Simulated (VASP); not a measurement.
Crystal: ZrCu.

```
Zr Cu
1.0
     0.00000    2.49786    2.49786
     2.49786    0.00000    2.49786
     2.49786    2.49786    0.00000
Zr Cu
1 1
Direct
  0.00000 0.00000 0.00000
  0.25000 0.25000 0.25000
```

The cell was built by a generator and needn't be a form met in nature.

```yaml
Program: VASP 6.6.1
Task: relaxation of cell and atoms
Functional: LDA
Potentials_or_basis: VASP PAW LDA potentials, release 64 (Zr_sv, Cu)
Cutoff: 600 eV
k_mesh: 9 × 9 × 9
Occupations: methfessel-paxton, width 0.2 eV
Spin: no spin polarisation
```

At the start: pressure 70.3 GPa; volume 15.58 Å³/atom.

How do energy, volume and symmetry change on relaxing?

Over 5 steps the energy falls by 1172.6 meV/atom and the volume is 23.01 Å³/atom (+47.6 %); space group F-43m (No. 216, to 0.05 Å).

The path:
```tsv
step	energy change (eV)	largest force (eV/Å)	pressure (GPa)	volume (Å³)
1	0.0000	0.0000	70.35	31.17
2	-0.5603	0.0000	-13.69	73.35
3	-2.3366	0.0000	-2.12	47.30
4	-2.3440	0.0000	-0.83	46.50
5	-2.3452	0.0000	-0.01	46.02
```

Final structure:
```
CELL_PARAMETERS angstrom
0.00000 2.84418 2.84418
2.84418 0.00000 2.84418
2.84418 2.84418 0.00000
ATOMIC_POSITIONS crystal
Zr 0.00000 0.00000 0.00000
Cu 0.25000 0.25000 0.25000
```

Caveat: the volume moved by over 15 % at a fixed basis, so the end points are rough.

Cost: the LDA cell relaxation behind this (2 atoms in its input) needed 77 s of wall time on one MPI rank of Intel Xeon 6975P-C (Granite Rapids). Launch command: `mpirun -np 1 vasp_std > vasp.out`. The host was shared with other jobs.
